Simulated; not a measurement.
Run record: LaPd₂

We look at LaPd₂: a generated cell with substituted elements and displaced atoms (not relaxed), with 3 atoms per cell.

These are results of DFT, PBE, PAW, plane waves, scalar-relativistic, not measurements.

The input:

```yaml
crystal:
  lattice:
    - [0.112441, 3.72725, -0.055058]
    - [3.654887, 0.112441, 0.078984]
    - [1.787468, 1.986901, -4.635814]
  atoms:
    - { symbol: La, position: [0.997194, 0.045485, 0.976542] }
    - { symbol: Pd, position: [0.326978, 0.319783, 0.354807] }
    - { symbol: Pd, position: [0.660797, 0.63772, 0.681746] }
hamiltonian:
  xc: pbe
  pseudopotentials: { kind: paw }
basis:
  ecutwfc: 420
kpoints:
  mp_grid: { grid: [7, 7, 6] }
scf:
  occupations: { method: fermi_dirac, width: 0.1 }
  lower_state_search: "off"
  algorithm: density_mixing
  max_iter: 80
  mixing: { algorithm: msr1, preconditioner: kerker }
output:
  forces: true
  stress: true
```

Command:
```sh
dft run input.yaml --threads 2 --pin off --max-ram 5120MiB --backend cpu --events-out ev --progress --plain --runs-dir out
```

Output (shortened):

```
Pseudopotentials: kind: paw
Pseudopotential: La, paw, valence charge 11, recommended cutoff 420 eV (normal), La.paw
Pseudopotential: Pd, paw, valence charge 18, recommended cutoff 420 eV (normal), Pd.paw
Functional definition: PBE
Crystal: 3 atoms, lattice volume = 63.213 Å³
Basis set: ecut = 420 eV, 1233 PW (Γ), exchange–correlation on 50×50×72 points (8 copies of the dense FFT grid, shifted against one another)
Bands: 28, of which v1, the nominal top of the filled ones, is band 24 counted from 1 (23 counted from 0)
Symmetry: 1 space group operations
Space group: P1 (ITA 1), of the structure as read, at distance tolerance 4.0e-5 Å
k-points: 148 of 294 (time reversal used)
Non-local potential: La, projectors of the file, l = 0: 3, l = 1: 2, l = 2: 2, l = 3: 3
Non-local potential: Pd, projectors of the file, l = 0: 2, l = 1: 2, l = 2: 2, l = 3: 1
Initial density: superposition of atomic densities (neutral atoms: chi_scale 0, normalization atom), corrected by the library's trained network
Initial wavefunctions: pseudopotential atomic-orbital guess
Functional: x = pbe(κ = 0.804, μ = 0.2195149727645171), c = pbe(β = 0.06672455060314922)
SCF iter   1: F=—  HF=-20197.560632 eV  |F-HF|=—  |Δ(HF+E_count)|=         —  Δρ=3.31e-3  dr2=4.39e-3  ethr=1.77e-3  ⟨swp⟩=4.1  Hψ=15222  notcnv=0
SCF iter   2: F=—  HF=-20197.560654 eV  |F-HF|=—  |Δ(HF+E_count)|=   2.26e-5  Δρ=1.74e-3  dr2=1.13e-3  ethr=9.33e-6  ⟨swp⟩=3.3  Hψ=9729  notcnv=0
SCF iter   3: F=—  HF=-20197.560829 eV  |F-HF|=—  |Δ(HF+E_count)|=   1.75e-4  Δρ=7.85e-4  dr2=3.79e-4  ethr=2.41e-6  ⟨swp⟩=2.4  Hψ=6529  notcnv=0
SCF iter   4: F=—  HF=-20197.560855 eV  |F-HF|=—  |Δ(HF+E_count)|=   2.61e-5  Δρ=2.25e-4  dr2=3.52e-5  ethr=8.06e-7  ⟨swp⟩=2.0  Hψ=5903  notcnv=0
SCF iter   5: F=—  HF=-20197.560863 eV  |F-HF|=—  |Δ(HF+E_count)|=   8.63e-6  Δρ=1.35e-4  dr2=1.36e-5  ethr=7.49e-8  ⟨swp⟩=2.0  Hψ=7405  notcnv=0
SCF iter   6: F=—  HF=-20197.560862 eV  |F-HF|=—  |Δ(HF+E_count)|=   1.59e-6  Δρ=2.86e-5  dr2=4.44e-7  ethr=2.89e-8  ⟨swp⟩=2.0  Hψ=6308  notcnv=0
SCF iter   7: F=-20197.560862 eV  HF=-20197.560862 eV  |F-HF|=7.60e-9  |Δ(HF+E_count)|=   7.88e-8  Δρ=7.47e-6  dr2=3.22e-8  ethr=2.13e-10  ⟨swp⟩=5.6  Hψ=16236  notcnv=0
SCF 1 converged in 7 iterations: F = -20197.560862 eV  dr2 = 3.22e-8
  greatest PAW one-centre occupation: 0.999 electrons in one spin orbital (limit 2), on the Pd atom at site 1 (counted from 0), in its partial waves of l = 0
SCF converged after 7 iterations
Free energy (F): -20197.560862 eV
Harris-Foulkes:  -20197.560862 eV  (|F-HF|=7.60e-9)
Internal energy: -20197.495960 eV  (E = F + TS)
E sigma→0 (E₀):  -20197.528411 eV
Entropy (-TS):   -0.064902 eV (-21.634 meV/atom)
Fermi energy:    15.716735 eV
--- Per-component energies (eV) ---
  E_band       = -417.880361
  E_kinetic    = 1227.698187
  E_local      = -4965.086568  (includes V_loc(G=0)·N_el)
  E_nonlocal   = 530.559889
  E_hartree    = 2044.250768
  E_xc         = -478.275409
  E_vxc        = -572.787975  (∫ρ·V_xc dr)
  E_paw        = -12919.338217  (= ΣΔE_a)
  E_vpaw       = -726.775760  (= ΣTr[D̂ρ^β])
  E_aug_tail   = 0.000407  (compensation charges beyond the density's cutoff)
  E_ewald      = -5637.305017
  E_smearing   = -0.064902  (= −TS)
  E_closure    = 0.000000  (closes the sum)
  Σ components = -20197.560862   (vs F -20197.560862, Δ=0.00e0)
--- Forces (eV/Å), atoms counted from 1 ---
  atom   1  La    -0.55725859     0.25530003    -0.98714907
  atom   2  Pd     0.13482488    -0.06794998     0.32203750
  atom   3  Pd     0.42242326    -0.18734828     0.66512668
  max |Σ_I F_I| component: 1.51e-5 eV/Å
--- Stress (GPa, compression-positive) ---
        3.439724      -2.703590      -0.427424
       -2.703590       3.831943       0.666178
       -0.427424       0.666178       2.307471
  P = ⅓ Tr σ = 3.1930 GPa (31.930 kbar)
```

The run took 5.1 s on 2 threads of Intel(R) Xeon(R) 6975P-C (Granite Rapids) (shared host), peak memory 0.52 GiB.
